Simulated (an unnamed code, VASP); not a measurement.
# Two plane-wave programs on SiC3

INCAR

```
SYSTEM = SiC3
PREC = Accurate
ENCUT = 600
EDIFF = 1E-6
ISMEAR = 0
SIGMA = 0.1
LREAL = .False.
LASPH = .True.
NELM = 100
ALGO = Normal
ISIF = 3
LWAVE = .False.
LCHARG = .False.
GGA = PE
IBRION = 2
NSW = 90
EDIFFG = -0.04
```

KPOINTS

```
regular mesh
0
Gamma
  4 4 4
  0 0 0
```

File POSCAR:

```
SiC3
1.0
    3.7713073200      0.0000000000      0.0000000000
    0.0000000000      3.7713073200      0.0000000000
    0.0000000000      0.0000000000      3.7713073200
Si C
1 3
Direct
    0.0000000000      0.0000000000      0.0000000000
    0.5000000000      0.0000000000      0.5000000000
    0.0000000000      0.5000000000      0.5000000000
    0.5000000000      0.5000000000      0.0000000000
```

Input for the unnamed code:

```yaml
crystal:
  lattice:
    - [3.77130732, 0.0, 0.0]
    - [0.0, 3.77130732, 0.0]
    - [0.0, 0.0, 3.77130732]
  atoms:
    - { symbol: Si, position: [0.0, 0.0, 0.0] }
    - { symbol: C, position: [0.5, 0.0, 0.5] }
    - { symbol: C, position: [0.0, 0.5, 0.5] }
    - { symbol: C, position: [0.5, 0.5, 0.0] }
basis:
  ecutwfc: 420
kpoints:
  mp_grid: { grid: [4, 4, 4] }
hamiltonian:
  xc: pbe
scf:
  occupations: { method: gaussian, width: 0.1 }
  lower_state_search: "off"
output:
  forces: true
  stress: true
  eigenvalues: true
relax:
  adjacent_minimum: "off"
  f_tol: 0.04
  max_steps: 70
  cell: { stress_tol: 0.4 }
```

Alike in both runs: task relaxation of cell and atoms; functional PBE; k mesh 4 × 4 × 4; occupations gaussian, width 0.1 eV; no spin polarisation.

```csv
,VASP,unnamed code
version,VASP 6.6.1,unnamed code
potentials or method,"VASP PAW PBE potentials, release 64 (Si, C)","scalar-relativistic, plane waves, PAW"
plane-wave cutoff (eV),600,420
valence electrons in the cell,16,16
```

The unnamed code gave:

```
gap on the k mesh at the Fermi level, each at its own relaxed structure (eV) : none
relaxed volume (Å³/atom)                                                     : 8.08
relaxed cell length with the largest relative difference (Å)                 : 3.185
energy change over the relaxation (meV/atom)                                 : -712
```

Which values does VASP return?

gap on the k mesh at the Fermi level, each at its own relaxed structure (eV): none; relaxed volume (Å³/atom): 8.12; relaxed cell length with the largest relative difference (Å): 3.190; energy change over the relaxation (meV/atom): -713.

A gap of «none» marks a metal or a gap that the smearing closes.

Caveats: the k mesh is coarse (spacing up to 0.42 Å⁻¹), so the values aren't converged; the volume moved by over 15 % (VASP).

Cost of the runs:

- unnamed code: 10 s of wall time on 1 thread of an Intel Xeon at 2.7 GHz, started by `dft run input.yaml --threads 1 --pin off --max-ram 2560MiB --backend cpu --events-out ev --progress --plain --runs-dir out`.

Each time is that of a single run on a host shared with other jobs, which can slow it. The unnamed code's time covers its whole relaxation, of 9 steps. The unnamed code was a development build. These times show the scale of the cost.
